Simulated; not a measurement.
An input:

```yaml
crystal:
  lattice:
    - [-2.1125, 2.1125, 2.1125]
    - [2.1125, -2.1125, 2.1125]
    - [2.1125, 2.1125, -2.1125]
  atoms:
    - { symbol: Na, position: [0.0, 0.0, 0.0] }
hamiltonian:
  xc: r2scan
  pseudopotentials:
    kind: paw
    paw:
      Na: "pseudopotentials/Na.paw"
basis:
  ecutwfc: 500
  fft_grid_basis: typed
kpoints:
  mp_grid: { grid: [7, 7, 7], shift: [0, 0, 0] }
magnetization:
  spin_polarized: false
scf:
  occupations: { method: fermi_dirac, width: 0.1 }
  lower_state_search: "off"
output:
  stress: true
  write_density: true
  write_potential: true
  elf: true
  volumetric_format: npy
```

and its output:

```
Engine: dft, aarch64-unknown-linux-gnu
Pseudopotentials: kind: paw
Pseudopotential: Na, paw, valence charge 9, recommended cutoff 500 eV (meta_gga) 
Functional definition: r2SCAN
  parameter k0 = 0.174
  parameter k1 = 0.065
  parameter a1 = 4.9479
  exchange = r2scan_x(k0 = k0, k1 = k1, a1 = a1)
  correlation = r2scan_c
Crystal: 1 atoms, lattice volume = 37.709 Å³
Basis set: ecut = 500 eV, 959 PW (Γ), exchange–correlation on 108×108×108 points (64 copies of the dense FFT grid, shifted against one another)
Bands: 9, of which v1, the nominal top of the filled ones, is band 5 counted from 1 (4 counted from 0)
Symmetry: 48 space group operations
Space group: Im-3m (ITA 229), of the structure as read, at distance tolerance 3.4e-5 Å
k-points: 20 of 343
Non-local potential: Na, projectors of the file, l = 0: 3, l = 1: 2, l = 2: 1
PAW form: soft (Blöchl's): semilocal exchange-correlation on the pseudo side does not see the compensation charge
PAW frozen core: Na, regenerated for the run's functional (the file was generated under x = pbe(κ = 0.804, μ = 0.2195149727645171), c = pbe(β = 0.06672455060314922))
PAW one-centre angular grid: Na, 302 points (default); XC on 339 of its mesh's 2595 points in the sphere
Initial density: superposition of atomic densities (neutral atoms: chi_scale 0, normalization atom), corrected by the library's trained network
Initial wavefunctions: pseudopotential atomic-orbital guess
Functional: x = r2scan, c = r2scan; τ floored in thin density (d = 2e-4 eV/Å³)
SCF iter   1: F=-1488.620409 eV  HF=-1488.629461 eV  |F-HF|=9.05e-3  |Δ(HF+E_count)|=         —  Δρ=7.19e-3  dr2=8.65e-3  dr2_τ=1.20e-4  ethr=1.77e-3  ⟨swp⟩=5.0  Hψ=1156  notcnv=0
SCF iter   2: F=-1488.624451 eV  HF=-1488.624189 eV  |F-HF|=2.61e-4  |Δ(HF+E_count)|=   5.27e-3  Δρ=1.47e-3  dr2=4.04e-4  dr2_τ=2.21e-4  ethr=9.61e-5  ⟨swp⟩=2.0  Hψ=518  notcnv=0  defer=2
SCF iter   3: F=-1488.624575 eV  HF=-1488.624521 eV  |F-HF|=5.39e-5  |Δ(HF+E_count)|=   3.32e-4  Δρ=4.21e-4  dr2=3.05e-5  dr2_τ=8.14e-6  ethr=4.49e-6  ⟨swp⟩=2.0  Hψ=269  notcnv=0  defer=2
iter 4 did not close the SCF: its close was put off for the readings that it lacked (scf_convergence_deferred on its scf_iter line)
SCF iter   4: F=-1488.624580 eV  HF=-1488.624580 eV  |F-HF|=1.85e-8  |Δ(HF+E_count)|=   5.84e-5  Δρ=1.23e-5  dr2=5.28e-8  dr2_τ=7.08e-9  ethr=3.39e-7  ⟨swp⟩=2.4  Hψ=272  notcnv=0  defer=2
iter 5 did not close the SCF: its close was put off for the readings that it lacked (scf_convergence_deferred on its scf_iter line)
SCF iter   5: F=-1488.624580 eV  HF=-1488.624580 eV  |F-HF|=1.32e-9  |Δ(HF+E_count)|=   3.07e-9  Δρ=1.93e-6  dr2=3.81e-10  dr2_τ=2.24e-10  ethr=5.87e-10  ⟨swp⟩=2.0  Hψ=272  notcnv=0  defer=2
SCF iter   6: F=-1488.624580 eV  HF=-1488.624580 eV  |F-HF|=1.05e-11  |Δ(HF+E_count)|=   1.50e-9  Δρ=1.34e-7  dr2=4.01e-12  dr2_τ=1.16e-13  ethr=4.23e-12  ⟨swp⟩=3.9  Hψ=758  notcnv=0
SCF 1 converged in 6 iterations: F = -1488.624580 eV  dr2 = 4.01e-12
SCF converged after 6 iterations
Free energy (F): -1488.624580 eV
Harris-Foulkes:  -1488.624580 eV  (|F-HF|=1.05e-11)
Internal energy: -1488.608531 eV  (E = F + TS)
E sigma→0 (E₀):  -1488.616556 eV
Entropy (-TS):   -0.016049 eV (-16.049 meV/atom)
Fermi energy:    1.671413 eV
--- Per-component energies (eV) ---
  E_band       = -252.849228
  E_kinetic    = 120.110647
  E_local      = -1450.573883  (includes V_loc(G=0)·N_el)
  E_nonlocal   = 115.896560
  E_hartree    = 531.789690
  E_xc         = -35.722315
  E_vxc        = -53.762484  (∫ρ·V_xc dr)
  E_paw        = -267.751910  (= ΣΔE_a)
  E_vpaw       = -52.945182  (= ΣTr[D̂ρ^β])
  E_aug_tail   = -0.000001  (compensation charges beyond the density's cutoff)
  E_vtau       = 4.845679  (kinetic-family band-sum trace: ∫τ·v_τ [+ j·A + Jᵃ·Aᵃ] dr)
  E_ewald      = -502.331052
  E_core_change = -0.026267  (= ΣΔE_core)
  E_smearing   = -0.016049  (= −TS)
  E_closure    = 0.000000  (closes the sum)
  Σ components = -1488.624580   (vs F -1488.624580, Δ=0.00e0)
--- Stress (GPa, compression-positive) ---
        0.001660       0.000000       0.000000
        0.000000       0.001660       0.000000
       -0.000000      -0.000000       0.001660
  P = ⅓ Tr σ = 0.0017 GPa (0.017 kbar)
--- Band table (eV; the first three rows and the last of 20) ---
  k-point 0: bands = ["-53.8421", "-24.2360", "-24.2360", "-24.2360", "-1.7741", "14.1947", "14.1947", "14.1947", "15.3307"]
  k-point 1: bands = ["-53.8418", "-24.2426", "-24.2382", "-24.2360", "-1.3948", "10.9552", "12.6509", "13.2715", "13.6680"]
  k-point 2: bands = ["-53.8410", "-24.2572", "-24.2431", "-24.2360", "-0.2725", "7.2503", "11.2190", "12.2256", "12.3628"]
  k-point 19: bands = ["-53.8390", "-24.2606", "-24.2595", "-24.2595", "4.6541", "6.6107", "7.0945", "7.0945", "8.3973"]
```

Command:

```sh
dft run input.yaml --threads 2 --pin off --max-ram 5120MiB --backend cpu --events-out ev --progress --plain --runs-dir out
```

On 2 threads of Arm Neoverse V2 (shared host) this took about 0.91 s of wall time and 1.6 s of CPU time, with 0.33 GiB at the peak.
